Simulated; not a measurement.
Crystal: MnSi.

```
Mn Si
1.0
     2.98743    0.00000    0.00000
     0.00000    2.98743    0.00000
     0.00000    0.00000    2.98743
Mn Si
1 1
Direct
  0.50000 0.50000 0.50000
  0.00000 0.00000 0.00000
```

The cell was built by a generator and needn't be a form met in nature.

* Program: an electronic-structure code
* Task: relaxation of cell and atoms
* Functional: HF
* Potentials or basis: built-in PAW
* Cutoff: 420 eV (not typed: the program's choice for these potentials)
* k mesh: 5 × 5 × 5
* Occupations: fermi-dirac, width 0.05 eV
* Spin: collinear spin, ferromagnetic start
* Starting moments: [4.0, 0.0] μB

At the start: volume 13.33 Å³/atom.

Task: How do energy, volume and symmetry change on relaxing?

Result: It ends after 10 steps and the volume is 20.84 Å³/atom (+56.3 %); space group Pm-3m (No. 221, to 0.05 Å); moment 4.20 μB per cell.

The path:
| step | energy change (eV) | largest force (eV/Å) | volume (Å³) |
| --- | --- | --- | --- |
| 1 | 0.0000 | 0.0000 | 26.66 |
| 2 | -1.1340 | 0.0000 | 30.75 |
| 3 | -1.7023 | 0.0000 | 35.25 |
| 4 | -1.8943 | 0.0000 | 39.62 |
| 5 | -1.9018 | 0.0000 | 41.32 |
| 6 | -1.9025 | 0.0000 | 41.15 |
| 7 | -1.9644 | 0.0000 | 41.15 |
| 8 | -1.9637 | 0.0000 | 41.56 |
| 9 | -1.9633 | 0.0000 | 41.68 |
| 10 | -1.9658 | 0.0000 | 41.68 |

Final structure:
```
Mn Si
1.0
     3.46722    0.00000    0.00000
     0.00000    3.46722    0.00000
     0.00000    0.00000    3.46722
Mn Si
1 1
Cartesian
  1.7336 1.7336 1.7336
  0.0000 0.0000 0.0000
```

Caveat: the k mesh is coarse (spacing up to 0.42 Å⁻¹), so the values aren't converged, least of all with exact exchange; the magnetic or orbital state may not be the lowest; the volume moved by over 15 %; the plane-wave basis is chosen anew once the cell has moved, so the energies of steps on either side of that aren't comparable; the pressure holds a Pulay correction of +0.7 GPa for the finite cutoff; the PAW data sets come from PBE, with cores solved anew for the run's functional, which leaves a small shift of forces and pressure.

Run time: the HF cell relaxation behind this (2 atoms in its input) needed 4.3 min of wall time on one NVIDIA H100 GPU, with 2 threads of AMD EPYC 7R13 (Zen 3). The host was shared, so the time is rough. The program was a development build.
